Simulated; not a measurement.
## Structure search for AlAs₃

Computed with an electronic-structure code, DFT PBE, scalar-relativistic, plane waves, PAW. All cells share a 420 eV cutoff and Γ-centred k meshes spaced at most about 0.3 Å⁻¹ (about 0.25 or finer for metals, 2π included). No spin polarisation.

The zero of energy is the elements' standard structures at the same level; no fitted shifts are applied.

Temperature and zero-point effects are left out. Larger cells and other orderings weren't all tried, so the list isn't exhaustive. The k mesh leaves some 4 meV/atom of noise in the energy of each metallic cell. Weakly bound directions are ill-defined at this level, which has no dispersion term (P6_3/mmc at 23.6 Å³/atom), and this can change margins and order among such cells. The reference form of As is held partly by dispersion forces, which this level lacks.

Invented guesses were relaxed alike, and ends that match in structure were merged. ΔE counts from the first row. Coordination counts As atoms around Al (those within 1.25 times the shortest such distance or 1.15 times the sum of covalent radii, 1.27 where that leaves under three; a plus sign parts nearer from farther groups; the shortest distance is added where it exceeds 1.18 times the sum of covalent radii). The ends were matched against large subsets of the Crystallography Open Database and the Materials Project, so a missing match doesn't prove that a structure is unreported.

| # | reached from | type and space group | atoms | Å³/atom | coordination | ΔE (meV/atom) | gap on mesh (eV) | in databases |
| --- | --- | --- | --- | --- | --- | --- | --- | --- |
| 1 | a relaxed cell, shaken at random and relaxed again | Aem2 (No. 39) | 8 | 20.5 | Al 5+1 | 0 | 0.00 | no match |
| 2 | anti-Na3As type (P6_3/mmc) | P6_3/mmc (No. 194) | 8 | 23.6 | Al 3 | 159 | 0.00 | no match |
| 3 | PI3 type (P6_3), changed on relaxing | P6_322 (No. 182) | 8 | 21.9 | Al 6 | 241 | 0.00 | no match |
| 4 | AlF3 type (R-3c) | R-3c (No. 167) | 8 | 21.8 | Al 6 | 249 | 0.00 | no match |
| 5 | Ni3Sn (D0_19) type (P6_3/mmc) | Ni3Sn (D0_19), P6_3/mmc (No. 194) | 8 | 19.3 | Al 12 from 3.0 Å | 388 | 0.00 | no match |
| 6 | TbH3 type (Fm-3m) | BiF3 (D0_3), Fm-3m (No. 225) | 4 | 18.6 | Al 8+6 from 2.9 Å | 393 | 0.00 | no match |
| 7 | GaAg3 type (Pm-3m) | Cu3Au (L1_2), Pm-3m (No. 221) | 4 | 19.0 | Al 12 from 3.0 Å | 413 | 0.00 | no match |
| 8 | Mo3Ir type (Pm-3n) | A15, Pm-3n (No. 223) | 8 | 18.9 | Al 12 from 3.0 Å | 479 | 0.00 | no match |
| 9 | random cell | ReO3, Pm-3m (No. 221) | 4 | 29.1 | Al 6 | 800 | 0.00 | no match |

The lowest: Space group Aem2 (No. 39), orthorhombic, a = 5.690 Å, b = 7.558 Å, c = 7.638 Å. Al is surrounded by 5 As at 2.60–2.75 Å and 1 As at 3.10 Å; around As on a site of symmetry 1 lie 2 As at 2.47–2.51 Å, 2 Al at 2.67–2.75 Å, 1 As at 2.89 Å and 1 As at 3.23 Å; As on a site of symmetry m has 2 As at 2.51 Å, 1 Al at 2.60 Å, 2 As at 2.89 Å and 1 Al at 3.10 Å. Its energy over the elements is −0.08 eV/atom. Whether it is stable depends on the other phases of the system, which aren't compared here. An observed structure of this formula, if there is one, may be missing.

```
CELL_PARAMETERS angstrom
5.69042 0.00000 0.00000
0.00000 3.77889 3.81892
0.00000 -3.77889 3.81892
ATOMIC_POSITIONS crystal
Al 0.22122 0.06641 0.56641
Al 0.77878 0.56641 0.06641
As 0.71644 0.54459 0.55933
As 0.28356 0.55933 0.54459
As 0.76553 0.07986 0.57986
As 0.71644 0.05933 0.04459
As 0.23447 0.57986 0.07986
As 0.28356 0.04459 0.05933
```

The second: Space group P6_3/mmc (No. 194), hexagonal, a = 4.057 Å, c = 13.219 Å. Al is surrounded by 3 As at 2.34 Å; As on a site of symmetry -6m2 is surrounded by 3 Al at 2.34 Å; As on a site of symmetry 3m is surrounded by 3 As at 2.65 Å. Counting As atoms around Al, the first has Al 5+1 and the second has Al 3. The first holds As–As chains (shortest 2.47 Å); in the second the shortest As–As distance is 2.65 Å, near bonding range too. Shaken at random and relaxed again, row 8 falls into row 1, 0.48 eV/atom lower, so it is a saddle point or a shallow minimum. Cells without such a test can be saddle points. Some types were kept out of the candidates beforehand, so the set may lack a known form.
